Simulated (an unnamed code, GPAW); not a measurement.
# benzoquinonedithiol between two Pd chains: relaxation, then transmission at several levels

How well does benzoquinonedithiol between two Pd chains conduct once its atoms have relaxed, and how much do cheaper levels lose?

Program: GPAW 26.7.0 and the unnamed code. Level of theory: unnamed-code plane waves; relaxation of the junction with the lead ends held, in the first sound run; inputs show where later runs differ. Results are calculated unless marked as measured.

**1. The structure**

The cell holds 28 atoms: 16 Pd, 2 S, 2 H, 6 C and 2 O. Its edges and angles: a = 11.831 Å, b = 9.000 Å, c = 46.887 Å, α = 90.0°, β = 90.0°, γ = 90.0°. Regions: left lead, 8 atoms (8 Pd); channel, 12 atoms (2 S, 2 H, 6 C and 2 O); right lead, 8 atoms (8 Pd). Vacuum lies along a and b. The structure is stacked along c, and the current runs across the ab planes.

**2. Relaxation**

Transmission follows bond lengths closely, so the atoms between the held lead ends are relaxed first, from a slightly shaken start that lets symmetry break.

input.yaml

```yaml
crystal:
  lattice:
    - [11.8310036359, 0.0, 0.0]
    - [0.0, 9.0, 0.0]
    - [0.0, 0.0, 46.8873084144]
  atoms:
    - { symbol: Pd, position: [0.5, 0.5, 0.0266596664] }
    - { symbol: Pd, position: [0.5, 0.5, 0.0799789992] }
    - { symbol: Pd, position: [0.5, 0.5, 0.1332983319] }
    - { symbol: Pd, position: [0.5, 0.5, 0.1866176647] }
    - { symbol: Pd, position: [0.5, 0.5, 0.2399369975] }
    - { symbol: Pd, position: [0.5, 0.5, 0.2932563302] }
    - { symbol: Pd, position: [0.4969397791, 0.5004378597, 0.3464278637] }
    - { symbol: Pd, position: [0.4986707427, 0.5009711253, 0.4004890028] }
    - { symbol: S, position: [0.3765253858, 0.4960630879, 0.4402356538] }
    - { symbol: H, position: [0.6131269897, 0.5033191347, 0.4547547541] }
    - { symbol: C, position: [0.4495318874, 0.4961241083, 0.4733640104] }
    - { symbol: C, position: [0.5585067331, 0.4980843912, 0.4739264982] }
    - { symbol: C, position: [0.3842116196, 0.4997808893, 0.4989730201] }
    - { symbol: O, position: [0.2690185107, 0.5030543892, 0.4988920249] }
    - { symbol: O, position: [0.7270398074, 0.5057981857, 0.4998464092] }
    - { symbol: C, position: [0.6208689693, 0.5040531393, 0.5020617296] }
    - { symbol: C, position: [0.4404035618, 0.4967014782, 0.5257800931] }
    - { symbol: C, position: [0.5503564569, 0.5007275667, 0.5280466302] }
    - { symbol: H, position: [0.3861541442, 0.5005069886, 0.5452593961] }
    - { symbol: S, position: [0.6214455754, 0.5001005384, 0.5587409844] }
    - { symbol: Pd, position: [0.4978603766, 0.5025309486, 0.6004170264] }
    - { symbol: Pd, position: [0.5032499126, 0.4946710963, 0.6539178764] }
    - { symbol: Pd, position: [0.5, 0.5, 0.7067436698] }
    - { symbol: Pd, position: [0.5, 0.5, 0.7600630025] }
    - { symbol: Pd, position: [0.5, 0.5, 0.8133823353] }
    - { symbol: Pd, position: [0.5, 0.5, 0.8667016681] }
    - { symbol: Pd, position: [0.5, 0.5, 0.9200210008] }
    - { symbol: Pd, position: [0.5, 0.5, 0.9733403336] }
kpoints:
  mp_grid: { grid: [1, 1, 2] }
hamiltonian:
  xc: pbe
scf:
  occupations: { method: fermi_dirac, width: 0.1 }
relax:
  f_tol: 0.03
  max_steps: 80
  constraints: [{ sites: [0, 1, 2, 3, 4, 5, 22, 23, 24, 25, 26, 27] }]
```

On the command line:

```
dft run input.yaml --threads 4 --pin off --max-ram 8192MiB --backend cpu --events-out ev --progress --plain --runs-dir out
```

Numbers of over 12 decimals in the logs are rounded to 6 here.

The program printed:

```text
Engine: dft, aarch64-unknown-linux-gnu
Pseudopotentials: kind: paw
Pseudopotential: Pd, paw, valence charge 18, recommended cutoff 420 eV (normal), Pd.paw
Pseudopotential: S, paw, valence charge 6, recommended cutoff 420 eV (normal), S.paw
Pseudopotential: H, paw, valence charge 1, recommended cutoff 420 eV (normal), H.paw
Pseudopotential: C, paw, valence charge 4, recommended cutoff 420 eV (normal), C.paw
Pseudopotential: O, paw, valence charge 6, recommended cutoff 420 eV (normal), O.paw
Functional definition: PBE
  parameter kappa = 0.804
  parameter beta = 0.066725
  exchange = pbe_x(kappa = kappa, mu = beta*pi^2/3)
  correlation = pbe_c(beta = beta)
Crystal: 28 atoms, lattice volume = 4992.515 Å³
Basis set: ecut = 420 eV, 97469 PW (Γ), exchange–correlation on 160×128×640 points (8 copies of the dense FFT grid, shifted against one another)
Bands: 203, of which v1, the nominal top of the filled ones, is band 169 counted from 1 (168 counted from 0)
Symmetry: 1 space group operations
Space group: P1 (ITA 1), of the structure as read, at distance tolerance 1.7e-4 Å
k-points: 2
Non-local potential: Pd, projectors of the file, l = 0: 2, l = 1: 2, l = 2: 2, l = 3: 1
Non-local potential: S, projectors of the file, l = 0: 2, l = 1: 2, l = 2: 2
Non-local potential: H, projectors of the file, l = 0: 2, l = 1: 1
Non-local potential: C, projectors of the file, l = 0: 2, l = 1: 2, l = 2: 1
Non-local potential: O, projectors of the file, l = 0: 2, l = 1: 2, l = 2: 1
PAW form: soft (Blöchl's): semilocal exchange-correlation on the pseudo side does not see the compensation charge
PAW one-centre angular grid: Pd, 590 points (default); XC on 64 Gauss nodes
PAW one-centre angular grid: S, 110 points (default); XC on 64 Gauss nodes
PAW one-centre angular grid: H, 110 points (default); XC on 64 Gauss nodes
PAW one-centre angular grid: C, 110 points (default); XC on 64 Gauss nodes
PAW one-centre angular grid: O, 110 points (default); XC on 64 Gauss nodes
Initial density: superposition of atomic densities (neutral atoms: chi_scale 0, normalization atom), corrected by the library's trained network
Initial wavefunctions: pseudopotential atomic-orbital guess
Functional: x = pbe(κ = 0.804, μ = 0.219515), c = pbe(β = 0.066725)
SCF iter   1: F=—  HF=-115998.363075 eV  |F-HF|=—  |Δ(HF+E_count)|=         —  Δρ=7.97e-3  dr2=2.13e1  ethr=1.77e-3  ⟨swp⟩=12.0  Hψ=2088  notcnv=0  defer=14
preconditioner: auto → LDOS  [metal: Δε(μ)=0.066 eV  Ē_g=5.149 eV  σ=0.100 eV  W_gap=0.16  n_scr=430 (ndim 8)  ℏωp=7.5 eV  f_vac=0.809  D(μ)=47.13/eV (n_scr^D=188)  β→1.0]
SCF iter   2: F=—  HF=-115998.463685 eV  |F-HF|=—  |Δ(HF+E_count)|=   1.01e-1  Δρ=1.89e-2  dr2=7.25e1  ethr=1.77e-3  ⟨swp⟩=4.5  Hψ=744  notcnv=0  defer=24  recentre
SCF iter   3: F=—  HF=-115997.993434 eV  |F-HF|=—  |Δ(HF+E_count)|=   4.70e-1  Δρ=5.15e-3  dr2=1.04e1  ethr=1.77e-3  ⟨swp⟩=4.0  Hψ=722  notcnv=0  defer=20
SCF iter   4: F=—  HF=-115997.843952 eV  |F-HF|=—  |Δ(HF+E_count)|=   1.49e-1  Δρ=2.79e-3  dr2=6.47e-1  ethr=1.77e-3  ⟨swp⟩=2.0  Hψ=472  notcnv=0  defer=23
SCF iter   5: F=—  HF=-115997.787728 eV  |F-HF|=—  |Δ(HF+E_count)|=   5.62e-2  Δρ=1.39e-3  dr2=1.88e-1  ethr=1.91e-4  ⟨swp⟩=2.0  Hψ=611  notcnv=0  defer=23
SCF iter   6: F=—  HF=-115997.786436 eV  |F-HF|=—  |Δ(HF+E_count)|=   1.29e-3  Δρ=5.55e-4  dr2=4.01e-2  ethr=5.57e-5  ⟨swp⟩=2.5  Hψ=605  notcnv=0  defer=23
SCF iter   7: F=—  HF=-115997.785876 eV  |F-HF|=—  |Δ(HF+E_count)|=   5.60e-4  Δρ=4.54e-4  dr2=2.50e-2  ethr=1.19e-5  ⟨swp⟩=2.0  Hψ=657  notcnv=0  defer=23
SCF iter   8: F=—  HF=-115997.786475 eV  |F-HF|=—  |Δ(HF+E_count)|=   5.98e-4  Δρ=2.88e-4  dr2=1.23e-2  ethr=7.39e-6  ⟨swp⟩=1.0  Hψ=383  notcnv=0  defer=23
SCF iter   9: F=—  HF=-115997.786946 eV  |F-HF|=—  |Δ(HF+E_count)|=   4.71e-4  Δρ=1.57e-4  dr2=2.70e-3  ethr=3.65e-6  ⟨swp⟩=1.0  Hψ=383  notcnv=0  defer=23
SCF iter  10: F=—  HF=-115997.786902 eV  |F-HF|=—  |Δ(HF+E_count)|=   4.42e-5  Δρ=3.61e-5  dr2=1.12e-4  ethr=7.98e-7  ⟨swp⟩=2.0  Hψ=566  notcnv=0  defer=23
SCF iter  11: F=—  HF=-115997.786949 eV  |F-HF|=—  |Δ(HF+E_count)|=   4.77e-5  Δρ=2.09e-5  dr2=4.94e-5  ethr=3.30e-8  ⟨swp⟩=2.0  Hψ=573  notcnv=0  defer=23
SCF iter  12: F=-115997.786977 eV  HF=-115997.786976 eV  |F-HF|=1.87e-6  |Δ(HF+E_count)|=   2.61e-5  Δρ=1.01e-5  dr2=9.58e-6  ethr=6.66e-9  ⟨swp⟩=4.0  Hψ=1257  notcnv=0
SCF 1 converged in 12 iterations: F = -115997.786977 eV  dr2 = 9.58e-6
  greatest PAW one-centre occupation: 0.999 electrons in one spin orbital (limit 2), on the Pd atom at site 6 (counted from 0), in its partial waves of l = 0
relax step   1: F+E_penalty+E_count = -115997.78697737 eV  Δ(F+E_penalty+E_count) = +0.000e0 eV  max|allowed force component| = 6.232e0 eV/Å  Δτ_max = 0.0000 Å  (12 SCF iters, dr2 threshold 2.25e-5 eV, accepted)
Initial density: handed on by an earlier stage of this run
Initial wavefunctions: those handed on with the density
iter 1 solved again at ethr=3.39e-4 eV; its pass at ethr=3.10e-3 eV (dr2=1.14e0 eV) is discarded
SCF iter   1: F=—  HF=-115998.960795 eV  |F-HF|=—  |Δ(HF+E_count)|=         —  Δρ=6.31e-3  dr2=1.14e0  ethr=3.39e-4  ⟨swp⟩=1.0  Hψ=1657  notcnv=0  defer=18
preconditioner: auto → LDOS  [metal: Δε(μ)=0.004 eV  Ē_g=5.116 eV  σ=0.100 eV  W_gap=0.01  n_scr=430 (ndim 8)  ℏωp=7.5 eV  f_vac=0.809  D(μ)=55.69/eV (n_scr^D=236)  β→1.0]
SCF iter   2: F=—  HF=-115998.864051 eV  |F-HF|=—  |Δ(HF+E_count)|=   9.67e-2  Δρ=2.02e-3  dr2=2.10e-1  ethr=3.37e-4  ⟨swp⟩=3.0  Hψ=748  notcnv=0  defer=18
SCF iter   3: F=—  HF=-115998.834309 eV  |F-HF|=—  |Δ(HF+E_count)|=   2.97e-2  Δρ=7.60e-4  dr2=4.25e-2  ethr=6.21e-5  ⟨swp⟩=3.0  Hψ=802  notcnv=0  defer=22
SCF iter   4: F=—  HF=-115998.828151 eV  |F-HF|=—  |Δ(HF+E_count)|=   6.16e-3  Δρ=2.54e-4  dr2=6.44e-3  ethr=1.26e-5  ⟨swp⟩=3.0  Hψ=587  notcnv=0  defer=22
SCF iter   5: F=—  HF=-115998.828074 eV  |F-HF|=—  |Δ(HF+E_count)|=   7.74e-5  Δρ=1.24e-4  dr2=1.80e-3  ethr=1.90e-6  ⟨swp⟩=2.0  Hψ=432  notcnv=0  defer=21
SCF iter   6: F=—  HF=-115998.828319 eV  |F-HF|=—  |Δ(HF+E_count)|=   2.45e-4  Δρ=6.58e-5  dr2=3.36e-4  ethr=5.34e-7  ⟨swp⟩=2.0  Hψ=505  notcnv=0  defer=21
SCF iter   7: F=—  HF=-115998.828373 eV  |F-HF|=—  |Δ(HF+E_count)|=   5.41e-5  Δρ=3.21e-5  dr2=1.12e-4  ethr=9.96e-8  ⟨swp⟩=2.0  Hψ=488  notcnv=0  defer=21
SCF iter   8: F=-115998.828455 eV  HF=-115998.828447 eV  |F-HF|=7.86e-6  |Δ(HF+E_count)|=   7.45e-5  Δρ=1.65e-5  dr2=2.47e-5  ethr=2.96e-8  ⟨swp⟩=3.0  Hψ=1287  notcnv=0
SCF 2 converged in 8 iterations: F = -115998.828455 eV  dr2 = 2.47e-5
[...]
relax step   3: F+E_penalty+E_count = -115999.08419406 eV  Δ(F+E_penalty+E_count) = -2.557e-1 eV  max|allowed force component| = 1.553e0 eV/Å  Δτ_max = 0.1943 Å  (9 SCF iters, dr2 threshold 1.00e-4 eV, accepted)
[...]
relax step   4: F+E_penalty+E_count = -115999.20638754 eV  Δ(F+E_penalty+E_count) = -1.222e-1 eV  max|allowed force component| = 4.177e-1 eV/Å  Δτ_max = 0.2000 Å  (8 SCF iters, dr2 threshold 1.00e-4 eV, accepted)
[...]
relax step   5: F+E_penalty+E_count = -115999.25955485 eV  Δ(F+E_penalty+E_count) = -5.317e-2 eV  max|allowed force component| = 2.715e-1 eV/Å  Δτ_max = 0.1430 Å  (8 SCF iters, dr2 threshold 1.26e-5 eV, accepted)
[...]
relax step   6: F+E_penalty+E_count = -115999.26997232 eV  Δ(F+E_penalty+E_count) = -1.042e-2 eV  max|allowed force component| = 1.037e-1 eV/Å  Δτ_max = 0.0986 Å  (8 SCF iters, dr2 threshold 5.33e-6 eV, accepted)
[...]
relax step   7: F+E_penalty+E_count = -115999.27577005 eV  Δ(F+E_penalty+E_count) = -5.798e-3 eV  max|allowed force component| = 2.343e-2 eV/Å  Δτ_max = 0.0529 Å  (9 SCF iters, dr2 threshold 1.57e-6 eV, accepted)
[...]
relax step   8: F+E_penalty+E_count = -115999.27577047 eV  Δ(F+E_penalty+E_count) = -4.170e-7 eV  max|allowed force component| = 2.343e-2 eV/Å  Δτ_max = 0.0000 Å  (4 SCF iters, accepted)
SCF iter   1: F=—  HF=-115999.290222 eV  |F-HF|=—  |Δ(HF+E_count)|=         —  Δρ=1.78e-3  dr2=1.03e-1  ethr=2.81e-4  ⟨swp⟩=3.5  Hψ=802  notcnv=0  defer=25
preconditioner: auto → LDOS  [metal: Δε(μ)=0.001 eV  Ē_g=5.181 eV  σ=0.100 eV  W_gap=0.00  n_scr=430 (ndim 8)  ℏωp=7.5 eV  f_vac=0.809  D(μ)=56.43/eV (n_scr^D=240)  β→1.0]
SCF iter   2: F=—  HF=-115999.282525 eV  |F-HF|=—  |Δ(HF+E_count)|=   7.70e-3  Δρ=6.62e-4  dr2=3.72e-2  ethr=3.06e-5  ⟨swp⟩=2.0  Hψ=770  notcnv=0  defer=26
SCF iter   3: F=—  HF=-115999.276416 eV  |F-HF|=—  |Δ(HF+E_count)|=   6.11e-3  Δρ=2.67e-4  dr2=7.16e-3  ethr=1.10e-5  ⟨swp⟩=2.0  Hψ=682  notcnv=0  defer=26
SCF iter   4: F=—  HF=-115999.276050 eV  |F-HF|=—  |Δ(HF+E_count)|=   3.66e-4  Δρ=1.21e-4  dr2=1.36e-3  ethr=2.12e-6  ⟨swp⟩=2.0  Hψ=579  notcnv=0  defer=26
SCF iter   5: F=—  HF=-115999.276232 eV  |F-HF|=—  |Δ(HF+E_count)|=   1.81e-4  Δρ=6.16e-5  dr2=4.57e-4  ethr=4.01e-7  ⟨swp⟩=2.0  Hψ=552  notcnv=0  defer=26
SCF iter   6: F=—  HF=-115999.276347 eV  |F-HF|=—  |Δ(HF+E_count)|=   1.15e-4  Δρ=3.99e-5  dr2=1.70e-4  ethr=1.35e-7  ⟨swp⟩=2.0  Hψ=543  notcnv=0  defer=26
SCF iter   7: F=—  HF=-115999.276419 eV  |F-HF|=—  |Δ(HF+E_count)|=   7.16e-5  Δρ=1.73e-5  dr2=3.13e-5  ethr=5.03e-8  ⟨swp⟩=2.0  Hψ=580  notcnv=0  defer=26
SCF iter   8: F=—  HF=-115999.277006 eV  |F-HF|=—  |Δ(HF+E_count)|=   5.88e-4  Δρ=5.41e-6  dr2=2.54e-6  ethr=9.27e-9  ⟨swp⟩=2.0  Hψ=584  notcnv=0  defer=26
SCF iter   9: F=—  HF=-115999.277011 eV  |F-HF|=—  |Δ(HF+E_count)|=   4.80e-6  Δρ=2.62e-6  dr2=8.57e-7  ethr=7.53e-10  ⟨swp⟩=2.0  Hψ=600  notcnv=0  defer=26
SCF iter  10: F=—  HF=-115999.277012 eV  |F-HF|=—  |Δ(HF+E_count)|=   8.29e-7  Δρ=1.43e-6  dr2=1.64e-7  ethr=2.53e-10  ⟨swp⟩=2.0  Hψ=565  notcnv=0  defer=26
SCF iter  11: F=-115999.277012 eV  HF=-115999.277012 eV  |F-HF|=1.11e-7  |Δ(HF+E_count)|=   1.05e-7  Δρ=6.85e-7  dr2=4.73e-8  ethr=2.96e-11  ⟨swp⟩=4.0  Hψ=1281  notcnv=0
SCF 9 converged in 11 iterations: F = -115999.277012 eV  dr2 = 4.73e-8
relax step   9: F+E_penalty+E_count = -115999.27701228 eV  Δ(F+E_penalty+E_count) = -1.242e-3 eV  max|allowed force component| = 2.824e-2 eV/Å  Δτ_max = 0.0565 Å  (11 SCF iters, accepted)
SCF converged after 11 iterations
Free energy (F): -115999.277012 eV
Harris-Foulkes:  -115999.277012 eV  (|F-HF|=1.11e-7)
Internal energy: -115997.485804 eV  (E = F + TS)
E sigma→0 (E₀):  -115998.381408 eV
Entropy (-TS):   -1.791208 eV (-63.972 meV/atom)
Fermi energy:    -3.960105 eV
--- Per-component energies (eV) ---
  E_band       = -9269.239424
  E_kinetic    = 9355.114284
  E_local      = -117897.762846  (includes V_loc(G=0)·N_el)
  E_nonlocal   = 3839.694776
  E_hartree    = 52463.849120
  E_xc         = -3289.749454
  E_vxc        = -4047.194767  (∫ρ·V_xc dr)
  E_paw        = -62150.587464  (= ΣΔE_a)
  E_vpaw       = -5446.794060  (= ΣTr[D̂ρ^β])
  E_aug_tail   = 0.005452  (compensation charges beyond the density's cutoff)
  E_ewald      = 1681.950328
  E_smearing   = -1.791208  (= −TS)
  E_closure    = 0.000000  (closes the sum)
  Σ components = -115999.277012   (vs F -115999.277012, Δ=0.00e0)
--- Forces (eV/Å), atoms counted from 1 ---
  atom   1  Pd     0.00043357     0.00000959    -0.00512472
  atom   2  Pd    -0.00081720    -0.00002209     0.00414404
  atom   3  Pd     0.00058354     0.00000909     0.01716041
  atom   4  Pd     0.00165181     0.00000565    -0.01803360
  atom   5  Pd    -0.01335069    -0.00018619     0.05475586
  atom   6  Pd     0.01423508     0.00041362     0.10165322
  atom   7  Pd     0.00447286     0.00023514    -0.00159834
  atom   8  Pd    -0.00441192    -0.00028668     0.00049325
  atom   9  S     -0.00012890     0.00070003    -0.00067290
  atom  10  H      0.00857198     0.00090528     0.01309230
  atom  11  C      0.00270538    -0.00439153     0.02823880
  atom  12  C     -0.01966412    -0.00615240    -0.01325944
  atom  13  C      0.02066498     0.00816343     0.00380582
  atom  14  O      0.00420811    -0.00212121    -0.00018519
  atom  15  O     -0.01870777    -0.00477343    -0.00997436
  atom  16  C      0.00803827     0.01587978     0.01382506
  atom  17  C      0.00140760    -0.00260192    -0.01118143
  atom  18  C      0.00456243    -0.00766324    -0.00071542
  atom  19  H     -0.00492173     0.00085830    -0.01117118
  atom  20  S     -0.00647418     0.00100298    -0.01152209
  atom  21  Pd     0.00372278    -0.00078226    -0.00130680
  atom  22  Pd    -0.00431584     0.00055883     0.00182258
  atom  23  Pd    -0.01389487     0.00072190    -0.10151653
  atom  24  Pd     0.01334444    -0.00034805    -0.05468091
  atom  25  Pd    -0.00168922    -0.00008827     0.01817149
  atom  26  Pd    -0.00058069     0.00000649    -0.01720419
  atom  27  Pd     0.00079593    -0.00005013    -0.00412084
  atom  28  Pd    -0.00043914    -0.00000312     0.00510584
  max |Σ_I F_I| component: 2.47e-6 eV/Å
--- Relaxed structure (9 steps of the walk, 9 accepted, 0 SCFs on fresh bases) ---
  F+E_penalty+E_count = -115999.27701228 eV   max|allowed force component| = 2.824e-2 eV/Å
  atoms:
    - { symbol: Pd, position: [0.5, 0.5, 0.0266596664] }
    - { symbol: Pd, position: [0.5, 0.5, 0.0799789992] }
    - { symbol: Pd, position: [0.5, 0.5, 0.1332983319] }
    - { symbol: Pd, position: [0.5, 0.5, 0.1866176647] }
    - { symbol: Pd, position: [0.5, 0.5, 0.2399369975] }
    - { symbol: Pd, position: [0.5, 0.5, 0.293256] }
    - { symbol: Pd, position: [0.477429, 0.499582, 0.347314] }
    - { symbol: Pd, position: [0.551271, 0.501185, 0.400271] }
    - { symbol: S, position: [0.420742, 0.499710, 0.434471] }
    - { symbol: H, position: [0.653755, 0.501495, 0.462891] }
    - { symbol: C, position: [0.473473, 0.500019, 0.469141] }
    - { symbol: C, position: [0.583802, 0.500901, 0.478067] }
    - { symbol: C, position: [0.381548, 0.499011, 0.491815] }
    - { symbol: O, position: [0.280884, 0.497942, 0.485232] }
    - { symbol: O, position: [0.719038, 0.501619, 0.514755] }
    - { symbol: C, position: [0.618358, 0.500937, 0.508144] }
    - { symbol: C, position: [0.416176, 0.499511, 0.521908] }
    - { symbol: C, position: [0.526492, 0.500468, 0.530807] }
    - { symbol: H, position: [0.346187, 0.498931, 0.537074] }
    - { symbol: S, position: [0.579367, 0.501029, 0.565488] }
    - { symbol: Pd, position: [0.448944, 0.501179, 0.599714] }
    - { symbol: Pd, position: [0.522533, 0.499161, 0.652686] }
    - { symbol: Pd, position: [0.5, 0.5, 0.706744] }
    - { symbol: Pd, position: [0.5, 0.5, 0.7600630025] }
    - { symbol: Pd, position: [0.5, 0.5, 0.8133823353] }
    - { symbol: Pd, position: [0.5, 0.5, 0.866702] }
    - { symbol: Pd, position: [0.5, 0.5, 0.9200210008] }
    - { symbol: Pd, position: [0.5, 0.5, 0.973340] }
```

The job ended after 10 min (4 threads of Arm Neoverse N1, shared host; peak memory 5.6 GiB; 39 min of CPU time).

Step by step:

| step | energy less that of the first step (eV) | largest force component (eV/Å) |
| --- | --- | --- |
| 1 | 0.0000 | 6.2316 |
| 2 | -1.0415 | 3.6852 |
| 3 | -1.2972 | 1.5530 |
| 4 | -1.4194 | 0.4177 |
| 5 | -1.4726 | 0.2715 |
| 6 | -1.4830 | 0.1037 |
| 7 | -1.4888 | 0.0234 |
| 8 | -1.4888 | 0.0234 |
| 9 | -1.4900 | 0.0282 |

The atoms that moved most (Å):

| atom | dx | dy | dz | length |
| --- | --- | --- | --- | --- |
| O15 | -0.095 | -0.038 | 0.699 | 0.706 |
| O14 | 0.140 | -0.046 | -0.640 | 0.657 |
| Pd8 | 0.622 | 0.002 | -0.010 | 0.622 |
| H10 | 0.481 | -0.016 | 0.381 | 0.614 |
| H19 | -0.473 | -0.014 | -0.384 | 0.609 |
| S20 | -0.498 | 0.008 | 0.316 | 0.590 |
| S9 | 0.523 | 0.033 | -0.270 | 0.590 |
| Pd21 | -0.579 | -0.012 | -0.033 | 0.580 |

This step gave:

```
free energy         : -115999.2770 eV
smearing term TS    : 1.791 eV
symmetry operations : 1
```

The relaxation lowered the energy of the cell by 1.49 eV.

(Part 1 of 4 ends here.)

[Logs are printed without paths, hosts, clocks, repeated set-up lines and the standing remarks that a program may print on its own settings, such as how far it seeks lower states.]

[Hosts, paths, dates, database ids (printed as entryN), source tags and the programs' standing remarks are cut or masked in the printed files.]
